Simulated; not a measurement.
These are results of DFT PBE, scalar-relativistic, plane waves, PAW, not measurements. All cells share a 420 eV cutoff and Γ-centred k meshes spaced at most about 0.3 Å⁻¹ (about 0.25 or finer for metals, 2π included). Collinear spin in cells that started with moments and kept them past the coarse steps, no spin elsewhere.

These are static total energies at zero pressure.

Compare these two cells of Zr2Si, each relaxed at this level.

A. (site moments Zr 0.9, 1.2 μB)

```cif
data_structure
_symmetry_space_group_name_H-M 'F-43m'
_symmetry_Int_Tables_number 216
_cell_length_a 6.6241
_cell_length_b 6.6241
_cell_length_c 6.6241
_cell_angle_alpha 90.000
_cell_angle_beta 90.000
_cell_angle_gamma 90.000
_cell_volume 290.66
loop_
_atom_site_label
_atom_site_type_symbol
_atom_site_symmetry_multiplicity
_atom_site_Wyckoff_symbol
_atom_site_fract_x
_atom_site_fract_y
_atom_site_fract_z
_atom_site_occupancy
Zr1 Zr 4 a 0.00000 0.00000 0.00000 1
Zr2 Zr 4 c 0.25000 0.25000 0.25000 1
Si1 Si 4 d 0.25000 0.25000 0.75000 1
```

B. (no spin)

```cif
data_structure
_symmetry_space_group_name_H-M 'P4/mmm'
_symmetry_Int_Tables_number 123
_cell_length_a 3.6735
_cell_length_b 3.6735
_cell_length_c 5.1334
_cell_angle_alpha 90.000
_cell_angle_beta 90.000
_cell_angle_gamma 90.000
_cell_volume 69.27
loop_
_atom_site_label
_atom_site_type_symbol
_atom_site_symmetry_multiplicity
_atom_site_Wyckoff_symbol
_atom_site_fract_x
_atom_site_fract_y
_atom_site_fract_z
_atom_site_occupancy
Zr1 Zr 1 a 0.00000 0.00000 0.00000 1
Zr2 Zr 1 d 0.50000 0.50000 0.50000 1
Si1 Si 1 c 0.50000 0.50000 0.00000 1
```

Question: Which form is favoured at zero pressure, and by what margin per atom?

Answer: B is lower, by 0.76 eV/atom. A has space group F-43m (No. 216), 24.2 Å³/atom and no gap on its mesh; B has space group P4/mmm (No. 123), 23.1 Å³/atom and no gap. Counting Si atoms around Zr (those within 1.25 times the shortest such distance or 1.15 times the sum of covalent radii; a slash parts the counts of unlike sites), A has Zr 4/6 and B has Zr 2/4. Their magnetic states differ too. The denser one is the lower, and pressure would at first widen the difference. Both come from invented guesses. A third cell relaxed alike, in Fm-3m, lies 268 meV/atom below the lower of the two. The part of the Crystallography Open Database at hand lists Zr2Si in space group No. 140, which no cell shown has.

The magnetic state reached may not be the lowest. Cells relaxed within their symmetry can be saddle points. Some types were kept out of the candidates beforehand, so the set may lack a known form.

Timing: 3 of the runs behind this (PBE cell relaxation; inputs of 3 atoms) took 6.6 s to 2.4 min of wall time each, on one thread of Intel Xeon Platinum 8488C (Sapphire Rapids). Launch command: `dft run input.yaml --threads 1 --pin off --max-ram 2560MiB --backend cpu --events-out ev --progress --plain --runs-dir out`. The hosts were shared, so the times are rough. The program was a development build.
